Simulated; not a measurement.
The calculation used DFT PBE, scalar-relativistic, plane waves, PAW. Cutoff 420 eV, Γ-centred meshes of about 0.25 Å⁻¹ or finer for metals and 0.3 Å⁻¹ for insulators (2π included), Gaussian smearing. No spin polarisation.

This relaxed Li₂AlO cell comes from a structure search over trial cells.

```
CELL_PARAMETERS angstrom
1.67506 0.96710 5.57872
-1.67506 0.96710 5.57872
0.00000 -1.93420 5.57872
ATOMIC_POSITIONS crystal
Li 0.76830 0.76830 0.76830
Li 0.20619 0.20619 0.20619
Al 0.98704 0.98704 0.98704
O 0.87946 0.87946 0.87946
```

Wave vectors count in units of this cell's reciprocal vectors.

**Question.** Is it a true minimum?

**Answer.** It is unstable on this q mesh. The phonons on a 3×3×3 q mesh of the computed 4-atom cell go imaginary, to 62i cm⁻¹ at q = (0.33, 0.33, -0.33). (Phonon run: 12×12×12 k mesh, Gaussian smearing of 0.10 eV.) A kick in a repeat of the cell lowered it by 6 meV/atom on a coarse mesh, into Cm, which no converged run confirmed. The optical modes at Γ run from 232 to 663 cm⁻¹. Li on its first site has 1 O at 1.86 Å, 3 Li at 2.61 Å and 3 Al at 2.72 Å; Li on its second site is surrounded by 3 O at 1.94 Å, 3 Li at 2.61 Å and 3 Al at 2.72 Å; Al has 1 O at 1.80 Å and 6 Li at 2.72 Å; around O lie 1 Al at 1.80 Å and 4 Li at 1.86–1.94 Å.

An odd number of electrons in the primitive cell allows no gap without spin; a larger cell or a magnetic state could open one. Phonons of metals hang on the k mesh and the smearing.

Wall times, where recorded: PBE cell relaxation (4 atoms), 38 s on one thread; PBE phonon run, 18 min on 3 threads. They ran on Intel Xeon Platinum 8488C (Sapphire Rapids). Launch command of the longer: `dft run input.yaml --threads 3 --pin off --max-ram 7680MiB --backend cpu --events-out ev --progress --plain --runs-dir out`. This isn't a like-for-like benchmark. The hosts were shared with other jobs. The program was a development build.
